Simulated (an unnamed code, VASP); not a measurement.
# Cross-check of Ga9H4N9 (armchair GaN ribbon N=9 H edges) between VASP and the unnamed code, part 2 of 2

Wanted: the spread between two codes on one cell, functional and k mesh. The cell is taken from a series of runs on this material, whose earlier steps may have relaxed, scaled, displaced or heated it; both programs get it as it stands.

VASP 6.6.1 and the unnamed code.

So far: Starting point; the unnamed code: single point, PBE.

## 3. VASP: single point, PBE

Level of this step: PBE; plane waves and PAW (Ga_d, N, H) (VASP).

The same cell, functional, mesh and smearing now go to VASP, with its own data sets.

Lines of VASP's logs that name or quote its potential files are left out.

File INCAR:

```
SYSTEM = Ga9H4N9
PREC = Accurate
ENCUT = 520
EDIFF = 1E-06
NELM = 120
ISMEAR = -1
SIGMA = 0.05
LREAL = .FALSE.
ALGO = Normal
GGA = PE
NBANDS = 105
LORBIT = 11
LWAVE = .FALSE.
LCHARG = .FALSE.
ISIF = 2
LASPH = .TRUE.
GGA_COMPAT = .FALSE.
EFERMI = MIDGAP
KPAR = 4
```

File POSCAR:

```
Ga9H4N9
1.0
   22.4670000000      0.0000000000      0.0000000000
    0.0000000000      7.0000000000      0.0000000000
    0.0000000000      0.0000000000      5.5687312568
Ga N H
9 9 4
Direct
    0.2130078170      0.5000000000      0.9960939470
    0.3569461040      0.5000000000      0.0033967550
    0.5000000000      0.5000000000      0.0031179880
    0.6430538960      0.5000000000      0.0033967550
    0.7869921830      0.5000000000      0.9960939470
    0.2861559860      0.5000000000      0.5041181680
    0.4286430650      0.5000000000      0.5032461880
    0.5713569350      0.5000000000      0.5032461880
    0.7138440140      0.5000000000      0.5041181680
    0.2172529750      0.5000000000      0.3247095340
    0.3572974390      0.5000000000      0.3363263770
    0.5000000000      0.5000000000      0.3362596330
    0.6427025610      0.5000000000      0.3363263770
    0.7827470250      0.5000000000      0.3247095340
    0.2852944980      0.5000000000      0.8367381030
    0.4284558490      0.5000000000      0.8364825910
    0.5715441510      0.5000000000      0.8364825910
    0.7147055020      0.5000000000      0.8367381030
    0.1782232900      0.5000000000      0.4178062240
    0.8217767100      0.5000000000      0.4178062240
    0.1526747460      0.5000000000      0.8587806870
    0.8473252540      0.5000000000      0.8587806870
```

File KPOINTS:

```
Automatic mesh
0
Gamma
1 1 15
0 0 0
```

PAW data sets: Ga_d, N and H (PBE family, release 64).

The run is started by

```
$ mpirun -np 4 vasp_std
```

Numbers of over 12 decimals in the logs are rounded to 6 here.

What it wrote:

```text
[banner, memory and clock lines left out]
running    4 mpi-ranks, on    1 nodes
 distrk:  each k-point on    1 cores,    4 groups
 distr:  one band on    1 cores,    1 groups

 POSCAR found type information on POSCAR GaN H
 POSCAR found :  3 types and      22 ions
|                                                                             |
|               ----> ADVICE to this user running VASP <----                  |
|                                                                             |
|     You have a (more or less) 'large supercell' and for larger cells it     |
|     might be more efficient to use real-space projection operators.         |
|     Therefore, try LREAL= Auto in the INCAR file.                           |
|     Mind: For very accurate calculation, you might also keep the            |
|     reciprocal projection scheme (i.e. LREAL=.FALSE.).                      |
|                                                                             |

 LDA part: xc-table for (Slater+PW92), standard interpolation
 POSCAR, INCAR and KPOINTS ok, starting setup
 FFT: planning ... GRIDC
 FFT: planning ... GRID_SOFT
 FFT: planning ... GRID
 WAVECAR not read
 entering main loop
       N       E                     dE             d eps       ncg     rms          rms(c)
DAV:   1     0.172165424314E+04    0.17217E+04   -0.71660E+04  1728   0.171E+03
DAV:   2     0.257485835389E+03   -0.14642E+04   -0.13884E+04  2056   0.439E+02
DAV:   3    -0.958288142795E+02   -0.35331E+03   -0.34489E+03  2152   0.198E+02
DAV:   4    -0.141701258040E+03   -0.45872E+02   -0.45244E+02  2304   0.679E+01
DAV:   5    -0.144049421498E+03   -0.23482E+01   -0.23374E+01  2492   0.158E+01    0.272E+01
DAV:   6    -0.116019993660E+03    0.28029E+02   -0.93381E+01  3040   0.628E+01    0.806E+00
DAV:   7    -0.117076073422E+03   -0.10561E+01   -0.17581E+01  1908   0.144E+01    0.726E+00
DAV:   8    -0.116621967522E+03    0.45411E+00   -0.24270E+00  2640   0.133E+01    0.245E+00
DAV:   9    -0.116364437592E+03    0.25753E+00   -0.79354E-01  2352   0.817E+00    0.100E+00
DAV:  10    -0.116393616374E+03   -0.29179E-01   -0.18175E-01  1880   0.324E+00    0.643E-01
DAV:  11    -0.116408141870E+03   -0.14525E-01   -0.60455E-02  2256   0.395E+00    0.256E-01
DAV:  12    -0.116412151210E+03   -0.40093E-02   -0.23869E-02  2202   0.133E+00    0.196E-01
DAV:  13    -0.116414189213E+03   -0.20380E-02   -0.79429E-03  2440   0.717E-01    0.129E-01
DAV:  14    -0.116414437964E+03   -0.24875E-03   -0.19081E-03  2256   0.431E-01    0.765E-02
[...]
DAV:  20    -0.116416406516E+03   -0.31731E-03   -0.35341E-05  1966   0.383E-02    0.497E-03
DAV:  21    -0.116416459359E+03   -0.52844E-04   -0.20772E-05  1976   0.237E-02    0.399E-03
DAV:  22    -0.116416462881E+03   -0.35212E-05   -0.29156E-06  1680   0.188E-02    0.286E-03
DAV:  23    -0.116416468283E+03   -0.54027E-05   -0.98857E-07  1264   0.761E-03    0.136E-03
DAV:  24    -0.116416471409E+03   -0.31254E-05   -0.57860E-07  1312   0.524E-03    0.814E-04
DAV:  25    -0.116416473463E+03   -0.20543E-05   -0.28239E-07  1232   0.539E-03    0.549E-04
DAV:  26    -0.116416476238E+03   -0.27754E-05   -0.76559E-07  1325   0.252E-03    0.472E-04
DAV:  27    -0.116416476668E+03   -0.42997E-06   -0.11439E-07  1368   0.284E-03
   1 F= -.11641648E+03 E0= -.11641648E+03  d E =-.269945E-10
```

Parts of OUTCAR (step 3):

```text
ion  position               nearest neighbor table
   1  0.213  0.500  0.996-  21 1.56  10 1.83  15 1.85
   2  0.357  0.500  0.003-  11 1.85  16 1.86  15 1.86
   3  0.500  0.500  0.003-  12 1.86  16 1.86  17 1.86
   4  0.643  0.500  0.003-  13 1.85  17 1.86  18 1.86
   5  0.787  0.500  0.996-  22 1.56  14 1.83  18 1.85
   6  0.286  0.500  0.504-  10 1.84  11 1.85  15 1.85
   7  0.429  0.500  0.503-  11 1.85  12 1.85  16 1.86
   8  0.571  0.500  0.503-  13 1.85  12 1.85  17 1.86
   9  0.714  0.500  0.504-  14 1.84  13 1.85  18 1.85
  10  0.217  0.500  0.325-  19 1.02   1 1.83   6 1.84
  11  0.357  0.500  0.336-   6 1.85   7 1.85   2 1.85
  12  0.500  0.500  0.336-   7 1.85   8 1.85   3 1.86
  13  0.643  0.500  0.336-   9 1.85   8 1.85   4 1.85
  14  0.783  0.500  0.325-  20 1.02   5 1.83   9 1.84
  15  0.285  0.500  0.837-   1 1.85   6 1.85   2 1.86
  16  0.428  0.500  0.836-   7 1.86   3 1.86   2 1.86
  17  0.572  0.500  0.836-   8 1.86   3 1.86   4 1.86
  18  0.715  0.500  0.837-   5 1.85   9 1.85   4 1.86
  19  0.178  0.500  0.418-  10 1.02
  20  0.822  0.500  0.418-  14 1.02
  21  0.153  0.500  0.859-   1 1.56
  22  0.847  0.500  0.859-   5 1.56

  LATTYP: Found a simple orthorhombic cell.
 ALAT       =     5.5687312568
 B/A-ratio  =     1.2570188212
 C/A-ratio  =     4.0344916937

 Subroutine GETGRP returns: Found  4 space group operations
 (whereof  4 operations were pure point group operations)

The static configuration has the point symmetry C_2v.

 Found      8 irreducible k-points:

   k-points           NKPTS =      8   k-points in BZ     NKDIM =      8   number of bands    NBANDS=    105

   dimension x,y,z NGX =   168 NGY =   54 NGZ =   42
   dimension x,y,z NGXF=   336 NGYF=  108 NGZF=   84

   ENCUT  =  520.0 eV  38.22 Ry    6.18 a.u.  41.77 13.02 10.35*2*pi/ulx,y,z

   NELECT =     166.0000    total number of electrons

 k-points in reciprocal lattice and weights: Automatic mesh
   0.00000000  0.00000000  0.00000000       0.067
   0.00000000  0.00000000  0.06666667       0.133
   0.00000000  0.00000000  0.13333333       0.133
   0.00000000  0.00000000  0.20000000       0.133
   0.00000000  0.00000000  0.26666667       0.133
   0.00000000  0.00000000  0.33333333       0.133
   0.00000000  0.00000000  0.40000000       0.133
   0.00000000  0.00000000  0.46666667       0.133

 average (electrostatic) potential at core
       1 -71.6890       2 -71.5860       3 -71.5747       4 -71.5860       5 -71.6890
       6 -71.5694       7 -71.5626       8 -71.5626       9 -71.5694      10 -69.9612
      11 -69.8526      12 -69.8612      13 -69.8526      14 -69.9612      15 -69.8905
      16 -69.8684      17 -69.8684      18 -69.8905      19 -40.6121      20 -40.6121
      21 -38.0941      22 -38.0941

 E-fermi :  -1.6237

 k-point     1 :       0.0000    0.0000    0.0000
  band No.  band energies     occupation
    ...
     79      -3.2504      2.00000
     80      -3.0950      2.00000
     81      -2.9710      2.00000
     82      -2.8909      2.00000
     83      -2.8449      2.00000
     84      -0.4025      0.00000
     85       0.3966      0.00000
     86       1.2529      0.00000
     87       1.6482      0.00000
     88       1.6541      0.00000
    ...

 k-point     2 :       0.0000    0.0000    0.0667
  band No.  band energies     occupation
    ...
     79      -3.2479      2.00000
     80      -3.1307      2.00000
     81      -3.0010      2.00000
     82      -2.9009      2.00000
     83      -2.8666      2.00000
     84      -0.3466      0.00000
     85       0.4177      0.00000
     86       1.2536      0.00000
     87       1.6465      0.00000
     88       1.6534      0.00000
    ...

 k-point     3 :       0.0000    0.0000    0.1333
  band No.  band energies     occupation
    ...
     79      -3.2474      2.00000
     80      -3.2267      2.00000
     81      -3.0888      2.00000
     82      -2.9296      2.00000
     83      -2.9295      2.00000
     84      -0.1936      0.00000
     85       0.4832      0.00000
     86       1.2591      0.00000
     87       1.6398      0.00000
     88       1.6485      0.00000
    ...

  Total       -0.6033396      1.1056417     -0.6500591      0.0000000      0.0000000      0.0000000
  in kB       -1.1037558      2.0226728     -1.1892250      0.0000000      0.0000000      0.0000000
  external PRESSURE =      -0.0901027 kB  Pullay stress =       0.0000000 kB

  energy-cutoff  :      520.00
  volume of cell :      875.79
      direct lattice vectors                 reciprocal lattice vectors
    22.467000000  0.000000000  0.000000000     0.044509725  0.000000000  0.000000000
     0.000000000  7.000000000  0.000000000     0.000000000  0.142857143  0.000000000
     0.000000000  0.000000000  5.568731257     0.000000000  0.000000000  0.179574117

 POSITION                                       TOTAL-FORCE (eV/Angst)
 -----------------------------------------------------------------------------------
      4.78565      3.50000      5.54698        -0.006189     -0.000000      0.008588
      8.01951      3.50000      0.01892         0.001389      0.000000      0.002455
     11.23350      3.50000      0.01736         0.000000     -0.000000      0.000051
     14.44749      3.50000      0.01892        -0.001389      0.000000      0.002455
     17.68135      3.50000      5.54698         0.006189     -0.000000      0.008588
      6.42907      3.50000      2.80730        -0.007467     -0.000000     -0.012765
      9.63032      3.50000      2.80244        -0.000479      0.000000     -0.003171
     12.83668      3.50000      2.80244         0.000479      0.000000     -0.003171
     16.03793      3.50000      2.80730         0.007467     -0.000000     -0.012765
      4.88102      3.50000      1.80822         0.014875      0.000000      0.009093
      8.02740      3.50000      1.87291         0.002378     -0.000000      0.002331
     11.23350      3.50000      1.87254         0.000000     -0.000000      0.001144
     14.43960      3.50000      1.87291        -0.002378     -0.000000      0.002331
     17.58598      3.50000      1.80822        -0.014875      0.000000      0.009093
      6.40971      3.50000      4.65957        -0.002315     -0.000000     -0.005181
      9.62612      3.50000      4.65815        -0.000127     -0.000000     -0.000206
     12.84088      3.50000      4.65815         0.000127     -0.000000     -0.000206
     16.05729      3.50000      4.65957         0.002315     -0.000000     -0.005181
      4.00414      3.50000      2.32665         0.003556     -0.000000     -0.014273
     18.46286      3.50000      2.32665        -0.003556     -0.000000     -0.014273
      3.43014      3.50000      4.78232         0.022334     -0.000000      0.012529
     19.03686      3.50000      4.78232        -0.022334     -0.000000      0.012529
 -----------------------------------------------------------------------------------
    total drift:                                0.000000      0.000000      0.002017

  FREE ENERGIE OF THE ION-ELECTRON SYSTEM (eV)
  ---------------------------------------------------
  free  energy   TOTEN  =      -116.4164766685 eV

  energy  without entropy=     -116.4164766684  energy(sigma->0) =     -116.41647667

 total charge
# of ion       s       p       d       tot
------------------------------------------
    1        0.866   0.909  10.099  11.874
    2        0.834   0.893  10.154  11.881
    3        0.834   0.894  10.154  11.883
    4        0.834   0.893  10.154  11.881
    5        0.866   0.909  10.099  11.874
    6        0.834   0.909  10.157  11.900
    7        0.835   0.898  10.156  11.889
    8        0.835   0.898  10.156  11.889
    9        0.834   0.909  10.157  11.900
   10        1.212   2.610   0.000   3.822
   11        1.219   2.513   0.000   3.732
   12        1.220   2.511   0.000   3.730
   13        1.219   2.513   0.000   3.732
   14        1.212   2.610   0.000   3.822
   15        1.218   2.512   0.000   3.730
   16        1.219   2.508   0.000   3.728
   17        1.219   2.508   0.000   3.728
   18        1.218   2.512   0.000   3.730
   19        0.634   0.086   0.000   0.719
   20        0.634   0.086   0.000   0.719
   21        0.536   0.010   0.000   0.546
   22        0.536   0.010   0.000   0.546
--------------------------------------------------
tot         20.867  31.103  91.285 143.256

[... 3 further parts left out ...]
```

## 4. Comparison

Known differences besides the potentials themselves: the cutoff is 420 eV in the unnamed code and 520 eV in VASP. Total energies have different zeros and are not compared.

Compared:

```csv
quantity,unnamed code,VASP,difference
gap on the k mesh (eV),2.440,2.442,-0.002
```

A gap on the mesh is an upper bound, since the band edges may lie between its points.

## 5. Summary of results

```json
{
 "difference in gap on the k mesh (single point, PBE)": "-0.0022 eV"
}
```

In words: The difference in gap on the k mesh is -0.0022 eV (single point, PBE), within the 0.08 eV picked in this series as the mark of a large difference. VASP runs on this material, other cells and data sets included, that failed, so that no pair exists: relaxation of the atoms, PBE (timeout). How closely two codes agree says nothing of how well the functional describes the real material.

[Lines on the potential files, build, host, timing and source positions are cut from VASP's logs without a mark.]

[Logs are printed without paths, hosts, clocks, repeated set-up lines and the standing remarks that a program may print on its own settings, such as how far it seeks lower states.]

[Hosts, paths, dates, database ids (printed as entryN), source tags and the programs' standing remarks are cut or masked in the printed files.]

[VASP runs that did not converge can be left out without a line of their own.]
